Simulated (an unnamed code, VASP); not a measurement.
## MgTe2: VASP beside the unnamed code

INCAR

```
SYSTEM = MgTe2
PREC = Accurate
ENCUT = 520
EDIFF = 1E-6
ISMEAR = -1
SIGMA = 0.05
LREAL = .FALSE.
LASPH = .TRUE.
NELM = 60
ALGO = Fast
ISIF = 2
LWAVE = .FALSE.
LCHARG = .FALSE.
GGA = PE
NBANDS = 14
```

The input KPOINTS:

```
regular mesh
0
G
  6 6 7
  0 0 0
```

POSCAR

```
MgTe2
1.0
    4.6869400000      0.0937388000      0.0000000000
    0.0937388000      4.6869400000      0.0000000000
    0.0000000000      0.0000000000      4.1728300000
Mg Te
1 2
Direct
    0.5000000000      0.5000000000      0.5000000000
    0.0000000000      0.5000000000      0.0000000000
    0.5000000000      0.0000000000      0.0000000000
```

The input input.yaml:

```yaml
crystal:
  lattice:
    - [4.68694, 0.0937388, 0.0]
    - [0.0937388, 4.68694, 0.0]
    - [0.0, 0.0, 4.17283]
  atoms:
    - { symbol: Mg, position: [0.5, 0.5, 0.5] }
    - { symbol: Te, position: [0.0, 0.5, 0.0] }
    - { symbol: Te, position: [0.5, 0.0, 0.0] }
hamiltonian:
  xc: pbe
  pseudopotentials: { kind: paw }
kpoints:
  mp_grid: { grid: [6, 6, 7] }
scf:
  occupations: { method: fermi_dirac, width: 0.05 }
output:
  forces: true
  stress: true
  eigenvalues: true
```

Change from the starting cell: strain = 0.04.

Alike in both runs: task single point; functional PBE; k mesh 6 × 6 × 7; occupations fermi-dirac, width 0.05 eV; no spin polarisation.

```csv
,VASP,unnamed code
version,VASP 6.6.1,unnamed code
potentials or method,"VASP PAW PBE potentials, release 64 (Mg, Te)",unnamed-code PAW
plane-wave cutoff (eV),520,420
valence electrons in the cell,14,42
```

The unnamed code gave:

- gap on the k mesh at the Fermi level (eV): none
- pressure (GPa): 0.0
- largest component of the traceless stress (GPa): 0.22

**Question.** What did VASP give for the same quantities?

**Answer.** gap on the k mesh at the Fermi level (eV): none; pressure (GPa): 0.0; largest component of the traceless stress (GPa): 0.24.

A gap of «none» marks a metal or a gap that the smearing closes. The two sets of potentials don't hold the same shells in valence.

Spin-orbit coupling is left out, which matters for the levels of Te.

Cost of the runs:

|  | VASP | unnamed code |
| --- | --- | --- |
| wall time | not given | 2.8 s |
| run on | 1 core | 2 threads |
| processor | Intel Xeon Platinum 8375C (Ice Lake) | Arm Neoverse V2 |
| launch command | `mpirun -np 1 vasp_std > vasp.out` | `dft run input.yaml --threads 2 --pin off --max-ram 5632MiB --backend cpu --events-out ev --progress --plain --runs-dir out` |

Each time is that of a single run on a shared host, so it is rough. A run may also have computed things that aren't shown. The unnamed code was a development build.
